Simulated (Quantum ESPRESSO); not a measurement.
# Tuning the work function of Ti(0001), part 3 of 8

Aim: how a monolayer of each of several elements shifts the work function of Ti(0001).

Quantum ESPRESSO 7.5; plane-wave DFT, PBE, GBRV ultrasoft pseudopotentials.

So far. Step 4 (Self-consistent run, clean face): Inside the slab this potential holds the local part of the pseudopotentials, which can be repulsive at the nuclei; only its value in the vacuum has a meaning of its own. Step 5 (Projected density of states, clean face): The atomic orbitals miss 2.8 % of the occupied states, so charges and projections are rough.

## (6) Relaxing the ions, P overlayer

System of this step: Ti(0001), 4 layers, one monolayer of P on top sites. The cell holds 5 atoms: 4 Ti and 1 P. Cell: a = 2.950 Å, b = 2.950 Å, c = 26.027 Å, α = 90.0°, β = 90.0°, γ = 60.0°. It derives from Ti. Vacuum lies along c.

P.relax.in

```
&control
  prefix = 'P.relax'
  outdir = './out'
  pseudo_dir = './pseudo'
  nstep = 40
  forc_conv_thr = 0.001
  calculation = 'relax'
/
&system
  ibrav = 0
  nat = 5
  ntyp = 2
  ecutwfc = 40
  ecutrho = 200
  occupations = 'smearing'
  smearing = 'mv'
  degauss = 0.02
/
&electrons
  conv_thr = 1e-07
  mixing_beta = 0.4
  electron_maxstep = 120
  mixing_mode = 'local-TF'
/
&ions
/
ATOMIC_SPECIES
  Ti  47.8670  ti_pbe_v1.4.uspp.F.UPF
  P   30.9738  p_pbe_v1.5.uspp.F.UPF
CELL_PARAMETERS angstrom
  2.95000000000000 0.00000000000000 0.00000000000000
  1.47500000000000 2.55477494116409 0.00000000000000
  0.00000000000000 0.00000000000000 26.02690000000000
ATOMIC_POSITIONS crystal
  Ti  0.666666666700 0.666666666700 0.318900829526 0 0 0
  Ti  0.000000000000 0.000000000000 0.408896180490 0 0 0
  Ti  0.666666666700 0.666666666700 0.498891531454
  Ti  0.000000000000 0.000000000000 0.588886882418
  P   0.000000000000 0.000000000000 0.691473052880
K_POINTS automatic
  12 12 1 0 0 0
```

Run with:

```bash
$ OMP_NUM_THREADS=1 mpirun -n 4 pw.x -nk 4 -in P.relax.in > P.relax.out
```

What it wrote:

```text
[banner, memory and clock lines left out]
Program PWSCF v.7.5 starts
[...]
Message from routine setup:
[...]
number of electrons       =        53.00
     number of Kohn-Sham states=           32
     kinetic-energy cutoff     =      40.0000  Ry
     charge density cutoff     =     200.0000  Ry
[...]
number of k points=    19  Marzari-Vanderbilt smearing, width (Ry)=  0.0200
[...]
Dense  grid:    63437 G-vectors     FFT dimensions: (  25,  25, 225)
[...]
negative rho (up, down):  9.963E-03 0.000E+00
     Starting wfcs are   44 randomized atomic wfcs
[...]
negative rho (up, down):  2.383E-02 0.000E+00
[...]
estimated scf accuracy    <     379.10087194 Ry
[...]
negative rho (up, down):  6.944E-02 0.000E+00
[...]
estimated scf accuracy    <     212.63819949 Ry
[...]
negative rho (up, down):  1.603E-01 0.000E+00
[...]
estimated scf accuracy    <     104.19108999 Ry
[...]
negative rho (up, down):  6.980E-02 0.000E+00
[...]
estimated scf accuracy    <     279.54383075 Ry
[...]
negative rho (up, down):  1.100E-01 0.000E+00
[...]
estimated scf accuracy    <      87.67341375 Ry
[...]
negative rho (up, down):  9.278E-02 0.000E+00
[...]
estimated scf accuracy    <       8.21744058 Ry
[...]
negative rho (up, down):  7.914E-02 0.000E+00
[...]
estimated scf accuracy    <       2.08259692 Ry
[...]
negative rho (up, down):  7.353E-02 0.000E+00
[...]
estimated scf accuracy    <      10.55892722 Ry
[...]
negative rho (up, down):  6.687E-02 0.000E+00
[...]
estimated scf accuracy    <       8.06566298 Ry
[...]
negative rho (up, down):  5.311E-02 0.000E+00
[...]
estimated scf accuracy    <       0.55486039 Ry
[...]
negative rho (up, down):  4.475E-02 0.000E+00
[...]
estimated scf accuracy    <       9.47796969 Ry
[...]
negative rho (up, down):  4.437E-02 0.000E+00
[...]
estimated scf accuracy    <       3.93335323 Ry
[...]
negative rho (up, down):  1.686E-02 0.000E+00
[...]
estimated scf accuracy    <       1.85970146 Ry
[...]
negative rho (up, down):  1.152E-02 0.000E+00
[...]
estimated scf accuracy    <       3.57622424 Ry
[...]
negative rho (up, down):  5.137E-03 0.000E+00
[...]
estimated scf accuracy    <       0.03972531 Ry
[...]
negative rho (up, down):  2.406E-02 0.000E+00
[...]
estimated scf accuracy    <       0.09704018 Ry
[...]
negative rho (up, down):  2.148E-02 0.000E+00
[...]
estimated scf accuracy    <       0.06371489 Ry
[...]
negative rho (up, down):  5.678E-03 0.000E+00
[...]
estimated scf accuracy    <       0.04538135 Ry
[...]
negative rho (up, down):  1.868E-02 0.000E+00
[...]
estimated scf accuracy    <       0.03782493 Ry
[...]
negative rho (up, down):  1.687E-02 0.000E+00
[...]
estimated scf accuracy    <       0.01534289 Ry
[...]
negative rho (up, down):  1.850E-02 0.000E+00
[...]
estimated scf accuracy    <       0.01738505 Ry
[...]
negative rho (up, down):  1.929E-02 0.000E+00
[...]
estimated scf accuracy    <       0.00253725 Ry
[...]
negative rho (up, down):  1.247E-02 0.000E+00
[...]
estimated scf accuracy    <       0.00142435 Ry
[...]
negative rho (up, down):  1.142E-02 0.000E+00
[...]
estimated scf accuracy    <       0.00082430 Ry
[...]
negative rho (up, down):  7.672E-03 0.000E+00
[...]
estimated scf accuracy    <       0.00017311 Ry
[...]
negative rho (up, down):  5.818E-03 0.000E+00
[...]
estimated scf accuracy    <       0.00025378 Ry
[...]
negative rho (up, down):  5.794E-03 0.000E+00
[...]
estimated scf accuracy    <       0.00001170 Ry
[...]
negative rho (up, down):  5.801E-03 0.000E+00
[...]
estimated scf accuracy    <       0.00000962 Ry
[...]
negative rho (up, down):  5.665E-03 0.000E+00
[...]
estimated scf accuracy    <       0.00000285 Ry
[...]
negative rho (up, down):  5.628E-03 0.000E+00
[...]
estimated scf accuracy    <       0.00000059 Ry
[...]
negative rho (up, down):  5.636E-03 0.000E+00
[...]
estimated scf accuracy    <       0.00000031 Ry
[...]
negative rho (up, down):  5.624E-03 0.000E+00
[...]
estimated scf accuracy    <       0.00000017 Ry
[...]
negative rho (up, down):  5.613E-03 0.000E+00
[...]
the Fermi energy is     2.8728 ev
!    total energy              =    -492.36822935 Ry
     estimated scf accuracy    <       0.00000005 Ry
     smearing contrib. (-TS)   =      -0.00093385 Ry
     internal energy E=F+TS    =    -492.36729550 Ry
[...]
one-electron contribution =   -3901.84430594 Ry
     hartree contribution      =    1949.97557433 Ry
     xc contribution           =     -77.70622589 Ry
     ewald contribution        =    1537.20766200 Ry
     convergence has been achieved in  33 iterations
     negative rho (up, down):  5.613E-03 0.000E+00
[...]
Total force =     0.065684     Total SCF correction =     0.000554
[...]
negative rho (up, down):  5.641E-03 0.000E+00
[...]
negative rho (up, down):  5.758E-03 0.000E+00
[...]
estimated scf accuracy    <       0.37556571 Ry
[...]
negative rho (up, down):  6.015E-03 0.000E+00
[...]
estimated scf accuracy    <       0.03375801 Ry
[...]
negative rho (up, down):  6.157E-03 0.000E+00
[...]
estimated scf accuracy    <       0.02471318 Ry
[...]
negative rho (up, down):  6.257E-03 0.000E+00
[...]
estimated scf accuracy    <       0.00124094 Ry
[...]
negative rho (up, down):  6.227E-03 0.000E+00
[...]
estimated scf accuracy    <       0.00097508 Ry
[...]
negative rho (up, down):  6.260E-03 0.000E+00
[...]
estimated scf accuracy    <       0.00104978 Ry
[...]
negative rho (up, down):  6.260E-03 0.000E+00
[...]
estimated scf accuracy    <       0.00062201 Ry
[...]
negative rho (up, down):  6.221E-03 0.000E+00
[...]
estimated scf accuracy    <       0.00009490 Ry
[...]
negative rho (up, down):  6.036E-03 0.000E+00
[...]
estimated scf accuracy    <       0.00000977 Ry
[...]
negative rho (up, down):  6.019E-03 0.000E+00
[...]
estimated scf accuracy    <       0.00000667 Ry
[...]
negative rho (up, down):  5.897E-03 0.000E+00
[...]
estimated scf accuracy    <       0.00000295 Ry
[...]
negative rho (up, down):  5.791E-03 0.000E+00
[...]
estimated scf accuracy    <       0.00000112 Ry
[...]
negative rho (up, down):  5.715E-03 0.000E+00
[...]
estimated scf accuracy    <       0.00000127 Ry
[...]
estimated scf accuracy    <       0.00007323 Ry
[...]
negative rho (up, down):  5.990E-03 0.000E+00
[...]
estimated scf accuracy    <       0.00001042 Ry
[...]
negative rho (up, down):  5.882E-03 0.000E+00
[...]
estimated scf accuracy    <       0.00004077 Ry
[...]
negative rho (up, down):  5.685E-03 0.000E+00
[...]
estimated scf accuracy    <       0.00003054 Ry
[...]
negative rho (up, down):  5.590E-03 0.000E+00
[...]
estimated scf accuracy    <       0.00001373 Ry
[...]
negative rho (up, down):  5.584E-03 0.000E+00
[...]
estimated scf accuracy    <       0.00001647 Ry
[...]
negative rho (up, down):  5.582E-03 0.000E+00
[...]
estimated scf accuracy    <       0.00000100 Ry
[...]
negative rho (up, down):  5.563E-03 0.000E+00
[...]
estimated scf accuracy    <       0.00000487 Ry
[...]
negative rho (up, down):  5.561E-03 0.000E+00
[...]
estimated scf accuracy    <       0.00000003 Ry
[...]
negative rho (up, down):  5.561E-03 0.000E+00
[...]
estimated scf accuracy    <       0.00000014 Ry
[...]
negative rho (up, down):  5.562E-03 0.000E+00
[...]
estimated scf accuracy    <       0.00000007 Ry
[...]
negative rho (up, down):  5.563E-03 0.000E+00
[...]
estimated scf accuracy    <       0.00000003 Ry
[...]
negative rho (up, down):  5.565E-03 0.000E+00
[...]
the Fermi energy is     2.8199 ev
!    total energy              =    -492.38267080 Ry
     estimated scf accuracy    <          4.9E-09 Ry
     smearing contrib. (-TS)   =       0.00027443 Ry
     internal energy E=F+TS    =    -492.38294524 Ry
[...]
one-electron contribution =   -3885.62045734 Ry
     hartree contribution      =    1941.84827038 Ry
     xc contribution           =     -77.76146110 Ry
     ewald contribution        =    1529.15070283 Ry
     convergence has been achieved in  23 iterations
     negative rho (up, down):  5.565E-03 0.000E+00
[...]
Total force =     0.014540     Total SCF correction =     0.000235
[...]
negative rho (up, down):  5.607E-03 0.000E+00
[...]
negative rho (up, down):  5.538E-03 0.000E+00
[...]
estimated scf accuracy    <       0.04792573 Ry
[...]
negative rho (up, down):  5.450E-03 0.000E+00
[...]
estimated scf accuracy    <       0.00805193 Ry
[...]
negative rho (up, down):  5.390E-03 0.000E+00
[...]
estimated scf accuracy    <       0.00114978 Ry
[...]
negative rho (up, down):  5.380E-03 0.000E+00
[...]
estimated scf accuracy    <       0.00028945 Ry
[...]
negative rho (up, down):  5.363E-03 0.000E+00
[...]
estimated scf accuracy    <       0.00008218 Ry
[...]
negative rho (up, down):  5.360E-03 0.000E+00
[...]
estimated scf accuracy    <       0.00017700 Ry
[...]
negative rho (up, down):  5.356E-03 0.000E+00
[...]
estimated scf accuracy    <       0.00004938 Ry
[...]
negative rho (up, down):  5.372E-03 0.000E+00
[...]
estimated scf accuracy    <       0.00000446 Ry
[...]
negative rho (up, down):  5.430E-03 0.000E+00
[...]
estimated scf accuracy    <       0.00004009 Ry
[...]
negative rho (up, down):  5.457E-03 0.000E+00
[...]
estimated scf accuracy    <       0.00001886 Ry
[...]
negative rho (up, down):  5.524E-03 0.000E+00
[...]
estimated scf accuracy    <       0.00000369 Ry
[...]
negative rho (up, down):  5.535E-03 0.000E+00
[...]
estimated scf accuracy    <       0.00000214 Ry
[...]
negative rho (up, down):  5.563E-03 0.000E+00
[...]
estimated scf accuracy    <       0.00000043 Ry
[...]
negative rho (up, down):  5.589E-03 0.000E+00
[...]
estimated scf accuracy    <       0.00000049 Ry
[...]
negative rho (up, down):  5.624E-03 0.000E+00
[...]
estimated scf accuracy    <       0.00000075 Ry
[...]
negative rho (up, down):  5.630E-03 0.000E+00
[...]
estimated scf accuracy    <       0.00000012 Ry
[...]
negative rho (up, down):  5.634E-03 0.000E+00
[...]
estimated scf accuracy    <       0.00277229 Ry
[...]
negative rho (up, down):  5.887E-03 0.000E+00
[...]
estimated scf accuracy    <       0.00030572 Ry
[...]
negative rho (up, down):  5.892E-03 0.000E+00
[...]
estimated scf accuracy    <       0.00008174 Ry
[...]
negative rho (up, down):  5.878E-03 0.000E+00
[...]
estimated scf accuracy    <       0.00001374 Ry
[...]
negative rho (up, down):  5.874E-03 0.000E+00
[...]
estimated scf accuracy    <       0.00010106 Ry
[...]
negative rho (up, down):  5.871E-03 0.000E+00
[...]
estimated scf accuracy    <       0.00003708 Ry
[...]
negative rho (up, down):  5.885E-03 0.000E+00
[...]
estimated scf accuracy    <       0.00001099 Ry
[...]
negative rho (up, down):  5.910E-03 0.000E+00
[...]
estimated scf accuracy    <       0.00000185 Ry
[...]
negative rho (up, down):  5.934E-03 0.000E+00
[...]
estimated scf accuracy    <       0.00000319 Ry
[...]
negative rho (up, down):  5.961E-03 0.000E+00
[...]
estimated scf accuracy    <       0.00000051 Ry
[...]
negative rho (up, down):  5.982E-03 0.000E+00
[...]
estimated scf accuracy    <       0.00000019 Ry
[...]
negative rho (up, down):  6.003E-03 0.000E+00
[...]
estimated scf accuracy    <       0.00000016 Ry
[...]
negative rho (up, down):  6.027E-03 0.000E+00
[...]
estimated scf accuracy    <       0.00000012 Ry
[...]
negative rho (up, down):  6.033E-03 0.000E+00
[...]
estimated scf accuracy    <       0.00000007 Ry
[...]
negative rho (up, down):  6.034E-03 0.000E+00
[...]
estimated scf accuracy    <       0.00000003 Ry
[...]
negative rho (up, down):  6.033E-03 0.000E+00
[...]
estimated scf accuracy    <          6.5E-09 Ry
[...]
negative rho (up, down):  6.032E-03 0.000E+00
[...]
the Fermi energy is     2.8154 ev
!    total energy              =    -492.38382991 Ry
     estimated scf accuracy    <          2.8E-10 Ry
     smearing contrib. (-TS)   =       0.00077687 Ry
     internal energy E=F+TS    =    -492.38460678 Ry
[...]
one-electron contribution =   -3926.08421149 Ry
     hartree contribution      =    1962.07064994 Ry
     xc contribution           =     -77.77672637 Ry
     ewald contribution        =    1549.40568115 Ry
     convergence has been achieved in  19 iterations
     negative rho (up, down):  6.032E-03 0.000E+00
[...]
Total force =     0.005241     Total SCF correction =     0.000041
[...]
negative rho (up, down):  5.998E-03 0.000E+00
[...]
negative rho (up, down):  5.974E-03 0.000E+00
[...]
estimated scf accuracy    <       0.19656683 Ry
[...]
negative rho (up, down):  5.864E-03 0.000E+00
[...]
estimated scf accuracy    <       0.01024186 Ry
[...]
negative rho (up, down):  5.830E-03 0.000E+00
[...]
estimated scf accuracy    <       0.00785471 Ry
[...]
negative rho (up, down):  5.759E-03 0.000E+00
[...]
estimated scf accuracy    <       0.00096749 Ry
[...]
negative rho (up, down):  5.770E-03 0.000E+00
[...]
estimated scf accuracy    <       0.00032608 Ry
[...]
negative rho (up, down):  5.746E-03 0.000E+00
[...]
estimated scf accuracy    <       0.00004209 Ry
[...]
negative rho (up, down):  5.733E-03 0.000E+00
[...]
estimated scf accuracy    <       0.00034666 Ry
[...]
negative rho (up, down):  5.728E-03 0.000E+00
[...]
estimated scf accuracy    <       0.00009692 Ry
[...]
negative rho (up, down):  5.741E-03 0.000E+00
[...]
estimated scf accuracy    <       0.00000896 Ry
[...]
negative rho (up, down):  5.766E-03 0.000E+00
[...]
estimated scf accuracy    <       0.00000200 Ry
[...]
negative rho (up, down):  5.832E-03 0.000E+00
[...]
estimated scf accuracy    <       0.00000384 Ry
[...]
negative rho (up, down):  5.872E-03 0.000E+00
[...]
estimated scf accuracy    <       0.00000050 Ry
[...]
negative rho (up, down):  5.965E-03 0.000E+00
[...]
estimated scf accuracy    <       0.00000028 Ry
[...]
```

Run time: 14 min. Hardware: 4 MPI ranks of Arm Neoverse V1, shared host; peak memory 0.61 GiB; 55 min of CPU time.

Relaxation path:

```
step  energy less that of the first step (eV)  largest force (eV/Å)
   1                                   0.0000                1.2596
   2                                  -0.0559                1.1590
   3                                  -0.1088                1.0082
   4                                  -0.1677                0.6934
   5                                  -0.1965                0.3373
   6                                  -0.1991                0.1547
   7                                  -0.2010                0.1611
   8                                  -0.2035                0.1629
   9                                  -0.2063                0.1462
  10                                  -0.2090                0.1086
  11                                  -0.2102                0.1244
  12                                  -0.2106                0.1282
  13                                  -0.2112                0.1280
  14                                  -0.2123                0.1238
  15                                  -0.2138                0.1139
  16                                  -0.2160                0.0958
  17                                  -0.2186                0.0626
  18                                  -0.2202                0.0213
  19                                  -0.2202                0.0122
```

The atoms that moved most (Å):

```
atom     dx     dy      dz  length
  P5  0.000  0.000  -0.314   0.314
 Ti4  0.000  0.000  -0.030   0.030
 Ti3  0.000  0.000  -0.017   0.017
```

Final coordinates:

```xyz
5
Lattice="2.9500 0.0000 0.0000 1.4750 2.5548 0.0000 0.0000 0.0000 26.0269" Properties=species:S:1:pos:R:3
Ti    2.9500    1.7032    8.3000
Ti    0.0000    0.0000   10.6423
Ti    2.9500    1.7032   12.9675
Ti    0.0000    0.0000   15.2964
P     0.0000    0.0000   17.6824
```

The relaxation lowers the energy by 44 meV an atom. On the free atoms the largest force ends at 0.012 eV/Å.

Read from the output:

| Property | Result |
| --- | --- |
| free energy | -6699.2312 eV |
| Fermi energy | 2.809 eV |

[end of part 3 of 8]

[Logs are printed without paths, hosts, clocks, repeated set-up lines and the standing remarks that a program may print on its own settings, such as how far it seeks lower states.]

[Hosts, paths, dates, database ids (printed as entryN), source tags and the programs' standing remarks are cut or masked in the printed files.]

[Maps of the electrostatic potential energy from the unnamed code leave out the sawtooth potential of an applied field or a dipole correction, so their vacuum need not be flat; planar profiles and work functions include it.]
